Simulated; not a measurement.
Method: DFT PBE, scalar-relativistic, plane waves, PAW. Settings: cutoff 420 eV, Γ-centred meshes spaced at most about 0.3 Å⁻¹, and about 0.25 Å⁻¹ or finer for metals (2π included), Gaussian smearing. No spin polarisation.

All energies are static (0 K, no zero-point motion).

Compare these two cells of TiW₃C₄, each relaxed at this level.

1.

```xyz
8
Lattice="5.8827 0.0000 0.0000 -2.9414 5.0946 0.0000 0.0000 0.0000 2.8230" Properties=species:S:1:pos:R:3 pbc="T T T"
Ti    0.0000    0.0000    0.0000
W     2.9414    0.0154    0.0000
W     1.4840    2.5396    0.0000
W     4.3987    2.5396    0.0000
C     4.3795    0.8679    1.4115
C     2.9414    3.3589    1.4115
C     1.5032    0.8679    1.4115
C     0.0000    3.3964    1.4115
```

2.

```xyz
8
Lattice="4.3600 0.0000 0.0000 0.0000 4.3600 0.0000 0.0000 0.0000 4.3600" Properties=species:S:1:pos:R:3 pbc="T T T"
Ti    2.1800    2.1800    2.1800
W     2.1800    0.0000    0.0000
W     0.0000    0.0000    2.1800
W     0.0000    2.1800    0.0000
C     0.0000    2.1800    2.1800
C     2.1800    2.1800    0.0000
C     0.0000    0.0000    0.0000
C     2.1800    0.0000    2.1800
```

Problem. Which is lower in energy, and by how much?

Solution. They are level within the accuracy (2 meV/atom apart, with cell 1 the lower in these runs). Cell 1 has Ti and W ordered on tungsten carbide sites, space group P-6m2 (No. 187), 10.6 Å³/atom and no gap on its mesh; cell 2 has Ti and W ordered on rock salt sites, space group Pm-3m (No. 221), 10.4 Å³/atom and no gap. Counting C atoms around Ti and W (those within 1.25 times the shortest such distance or 1.15 times the sum of covalent radii), cell 1 and cell 2 both have Ti 6, W 6. Both come from invented guesses. Shaken at random and relaxed again, cell 1 came back. The lowest form computed isn't among them: it has Ti and W ordered on tungsten carbide sites, space group P-6m2 (No. 187), 10.6 Å³/atom and lies 61 meV/atom below the best shown.

For metals, differences of a few meV/atom aren't resolved. These runs have no spin–orbit coupling, which can matter for W. Cells without such a test can be saddle points. Some structure types and database cells were kept out of the candidates from the start, so a known form may be missing.
